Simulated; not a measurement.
Theory: DFT PBE, scalar-relativistic, plane waves, PAW. All cells share a 420 eV cutoff and Γ-centred k meshes spaced at most about 0.3 Å⁻¹ (about 0.25 or finer for metals, 2π included). No spin polarisation in the final relaxations.

Temperature and zero-point effects are left out. All come from trial cells, and lower structures may exist.

**Question.** Which of these relaxed structures of Al₄Ni₃Pt is the lowest in energy?
A.

Space group P4/mmm (No. 123). a = 5.874 Å, b = 5.874 Å, c = 2.970 Å, α = 90.00°, β = 90.00°, γ = 90.00°
| atom | site | symmetry | x | y | z |
| --- | --- | --- | --- | --- | --- |
| Al | 4j | m.2m | 0.2599 | 0.7401 | 0.0000 |
| Ni | 2e | mmm. | 0.5000 | 0.0000 | 0.5000 |
| Ni | 1d | 4/mmm | 0.5000 | 0.5000 | 0.5000 |
| Pt | 1b | 4/mmm | 0.0000 | 0.0000 | 0.5000 |

B.

Space group Im-3m (No. 229). a = 5.908 Å, b = 5.908 Å, c = 5.908 Å, α = 90.00°, β = 90.00°, γ = 90.00°
```tsv
atom	site	symmetry	x	y	z
Al	8c	.-3m	0.2500	0.7500	0.2500
Ni	6b	4/mm.m	0.0000	0.5000	0.0000
Pt	2a	m-3m	0.0000	0.0000	0.0000
```

**Answer.** A. It has space group P4/mmm (No. 123); the next, B, with space group Im-3m (No. 229), lies 10 meV/atom higher. Counting all near atoms (those within 1.25 times the shortest distance at each site; a plus sign parts nearer from farther groups), the lowest has Al 14, Ni 8+6, Pt 8+6 and the next has Al 8+6, Ni 8+6, Pt 8+6.

For metals, differences of a few meV/atom aren't resolved. Spin–orbit coupling, which can matter for Pt, is left out. Trial moments died out on the coarse mesh in P4/mmm and Im-3m; another magnetic start might hold. Cells relaxed within their symmetry can be saddle points. Some candidate types were left out of the draw beforehand, so a known form may be missing.

Wall times with 8 atoms in the input, where recorded: PBE single point (2 runs), 16 to 81 s each; PBE cell relaxation (2 runs), 69 s to 3 min each. They ran on one thread of AMD EPYC 7R43 (Zen 3). Launch command: `dft run input.yaml --threads 1 --pin off --max-ram 2560MiB --backend cpu --events-out ev --progress --plain --runs-dir out`. This isn't a like-for-like benchmark. The hosts were shared, and the program was a development build.
